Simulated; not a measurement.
AlP in the wurtzite structure, relaxed with r2SCAN, was run in a PAW code under altered settings. All numbers are computed, without spin polarisation but where a row says otherwise.

```yaml
crystal:
  lattice:
    - [3.86657, 0.00000, 0.00000]
    - [-1.93328, 3.34855, 0.00000]
    - [0.00000, 0.00000, 6.35211]
  atoms:
    - { symbol: Al, position: [0.33333, 0.66667, 0.00016] }
    - { symbol: Al, position: [0.66667, 0.33333, 0.50016] }
    - { symbol: P, position: [0.33333, 0.66667, 0.37484] }
    - { symbol: P, position: [0.66667, 0.33333, 0.87484] }
```

The base run's other keys:
```yaml
kpoints:
  mp_grid: { grid: [6, 6, 4] }
hamiltonian:
  xc: r2scan
scf:
  occupations: { method: fixed }
  n_extra_bands: 5
```

It takes 7 iterations with 2069 plane waves at 500 eV and 21 k points, and leaves a mean stress of +0.03 GPa. The gap over this mesh is 2.299 eV. It ran on 4 threads of Intel(R) Xeon(R) Platinum 8488C (Sapphire Rapids), on a shared host.

Outcomes, with energy and stress as changes against the base:
```csv
setting,outcome,ΔF (meV/atom),Δ mean stress (GPa),gap on the mesh (eV),iterations,wall time
"kpoints.mp_grid.grid: [3, 3, 3]",converged,+91,+0.72,2.490,6,0.75 s
basis.xc_grid: 3,converged,0.0,0.00,2.299,7,1.2 s
basis.ecutwfc: 600,converged,-0.4,0.00,2.299,7,1.6 s
hamiltonian.dispersion: rvv10,converged,–,-0.47,2.259,6,2.4 s
hamiltonian.xc: lda (cutoff then 420 eV),converged,–,-2.14,1.806,6,0.59 s
basis.ecutrho_ratio: 12,converged,0.0,0.00,2.299,7,3 s
scf.occupations: cold 0.5,converged,0.0,0.00,2.299,9,1.9 s
scf.occupations: fermi_dirac 0.05,converged,0.0,0.00,2.299,7,1.8 s
hamiltonian.dispersion: d3bj,"converged, warned",-144,-1.13,2.299,7,1.4 s
scf.occupations: gaussian 0.05,converged,0.0,0.00,2.299,7,1.5 s
basis.ecutrho_ratio: 8,converged,0.0,0.00,2.299,7,1.8 s
basis.xc_grid: 1,converged,-0.1,+0.01,2.299,7,1 s
basis.ecutwfc: 900,converged,-0.6,-0.01,2.299,7,2.4 s
basis.ecutwfc: 80,"converged, warned",+3292,+0.71,2.779,6,1.4 s
```
A dash marks a value that wasn't obtained or can't be compared. Stress is positive in compression. The base took 1.6 s.

- kpoints.mp_grid.grid: [3, 3, 3]. The free energy moves by +91 meV an atom, the mean stress by +0.72 GPa and the gap on the mesh by +0.191 eV (to 2.490). The gap changes mostly because other points are sampled; a mesh that misses a band edge overestimates it. The mesh is too coarse.
- hamiltonian.xc: lda. The cutoff follows the functional, from 500 to 420 eV. The mean stress moves by -2.14 GPa and the gap on the mesh by -0.493 eV (to 1.806). It's another functional on the same cell, so totals aren't comparable.
- hamiltonian.dispersion: d3bj. The free energy moves by -144 meV an atom, the mean stress by -1.13 GPa and the gap on the mesh by 0.000 eV (to 2.299). A pairwise correction adds to energy, forces and stress and leaves the bands alone. Warned: dispersion damping borrowed.
- basis.ecutwfc: 80. 135 plane waves in place of 2069. The free energy moves by +3292 meV an atom, the mean stress by +0.71 GPa and the gap on the mesh by +0.480 eV (to 2.779). The basis is too small: these are errors of the cutoff. Warned: cutoff below recommended, net force over tolerance.

Within 1 meV an atom, 0.1 GPa and 0.005 eV of the base stay: basis.xc_grid: 3; basis.ecutwfc: 600; basis.ecutrho_ratio: 12; scf.occupations: cold 0.5; scf.occupations: fermi_dirac 0.05; scf.occupations: gaussian 0.05; basis.ecutrho_ratio: 8; basis.xc_grid: 1; basis.ecutwfc: 900.
